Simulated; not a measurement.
ZnO, CsCl type at its r2SCAN geometry, run in a PAW code at 2 levels of theory. The calculation is spin-unpolarised, and the structure need not be a phase that has been made.

The r2SCAN input:
```yaml
crystal:
  lattice:
    - [2.6461709597, 0.0, 0.0]
    - [0.0, 2.6461709597, 0.0]
    - [0.0, 0.0, 2.6461709597]
  atoms:
    - { symbol: Zn, position: [0.0, 0.0, 0.0] }
    - { symbol: O, position: [0.5, 0.5, 0.5] }
kpoints:
  mp_grid: { grid: [10, 10, 10] }
  band_path:
    path: [[0.0, 0.0, 0.0], [0.0, 0.5, 0.0], [0.5, 0.5, 0.0], [0.5, 0.5, 0.5]]
    npoints: 1
hamiltonian:
  xc: r2scan
scf:
  occupations: { method: fermi_dirac, width: 0.02 }
  n_extra_bands: 4
output:
  forces: true
  stress: true
  eigenvalues: true
  write_density: true
  write_potential: true
  elf: true
  volumetric_format: npy
```

Main results, then, where recorded, the levels near the gap in eV from the Fermi energy (columns number the bands from 0), one row a point of the path (Γ, X, M, R):
```
Crystal: 2 atoms, lattice volume = 18.529 Å³
Symmetry: 48 space group operations
Space group: Pm-3m (ITA 221)
```
```
Basis set: ecut = 500 eV, 461 PW (Γ)
k-points: 56 of 1000
SCF 1 converged in 7 iterations: F = -3893.442178 eV  dr2 = 2.49e-9
Free energy (F): -3893.442178 eV
Internal energy: -3893.442016 eV  (E = F + TS)
E sigma→0 (E₀):  -3893.442097 eV
Entropy (-TS):   -0.000162 eV (-0.081 meV/atom)
Fermi energy:    11.048073 eV
--- Stress (GPa, compression-positive) ---
       -0.054017       0.000000       0.000000
        0.000000      -0.054017       0.000000
        0.000000       0.000000      -0.054017
  P = ⅓ Tr σ = -0.0540 GPa (-0.540 kbar)
```
```tsv
band_4	band_5	band_6	band_7	band_8	band_9	band_10	band_11
-5.618	-5.618	-1.374	-1.374	-1.374	-0.083	15.130	15.130
-6.274	-5.581	-4.718	-0.048	-0.048	6.034	7.527	16.903
-5.809	-5.340	-5.225	-5.225	-0.248	3.348	11.302	11.302
-5.321	-5.321	-1.538	-1.538	-1.538	6.253	6.253	6.253
```

r2SCAN gives no gap: the lowest nominally empty band dips 0.04 eV below the top of the last filled one (its bottom at Γ, the top at X), so the cell is a metal or semimetal at this level.

**Question.** In the first input these blocks are replaced (the band path and keys that only write files left aside):
```yaml
kpoints:
  mp_grid: { grid: [6, 6, 6] }
hamiltonian:
  xc: hse06
```
What comes out?

**Answer.**
```
Basis set: ecut = 420 eV, 365 PW (Γ)
k-points: 20 of 216
SCF 1 converged in 6 iterations: F = -3885.367388 eV  dr2 = 2.10e-10
Exchange kernel: α = 0.2500, screened, ω = 0.2079 Å⁻¹, Wigner–Seitz truncation, v(0) = 1034.0963 eV·Å³, q-mesh 6×6×6
SCF 2 stopped early in 6 iterations: F = -3885.120299 eV  dr2 = 2.50e-6
hybrid outer 1: dexx = +1.743e-2 eV, tail = 9.00e-5 eV
SCF 3 converged in 5 iterations: F = -3885.119388 eV  dr2 = 2.03e-9
hybrid outer 2: dexx = +1.391e-6 eV, tail = 3.27e-8 eV, Δε = 1.30e-2 eV
Free energy (F): -3885.119388 eV
Fermi energy:    10.713794 eV
--- Stress (GPa, compression-positive) ---
        0.136703       0.000000       0.000000
        0.000000       0.136703       0.000000
        0.000000       0.000000       0.136703
  P = ⅓ Tr σ = 0.1367 GPa (1.367 kbar)
```
```tsv
band_4	band_5	band_6	band_7	band_8	band_9	band_10	band_11
-7.400	-7.400	-1.756	-1.756	-1.756	0.402	15.557	15.557
-8.004	-7.364	-6.042	-0.445	-0.445	6.508	8.549	17.649
-7.546	-7.029	-5.895	-5.895	-0.590	3.975	12.143	12.143
-7.002	-7.002	-2.231	-2.231	-2.231	6.736	6.736	6.736
```
HSE06 gives an indirect gap of 0.85 eV, from X to Γ; the least direct gap is 2.16 eV at Γ. The mean stress, +0.1 GPa, is small, and the program warns that its thresholds are loose for a hybrid's stress.

Small level splittings and stresses of the hybrids carry the error of their coarser meshes.

Totals of different functionals can't be compared.

Time and hardware: 5 timed runs behind this (inputs of 2 atoms) took 1 to 22 s of wall time each (median 4.3 s), on 2 threads of Arm Neoverse V1. Of these: r2SCAN single point, 1.9 s; r2SCAN relaxation, 4.3 s; HSE06 single point, 22 s. Launch command: `dft run input.yaml --threads 2 --pin off --max-ram 2211MiB --backend cpu --events-out ev --progress --plain --runs-dir out`. The times give a sense of scale, and aren't a controlled comparison. The hosts were shared, so the times are rough. The program was a development build.
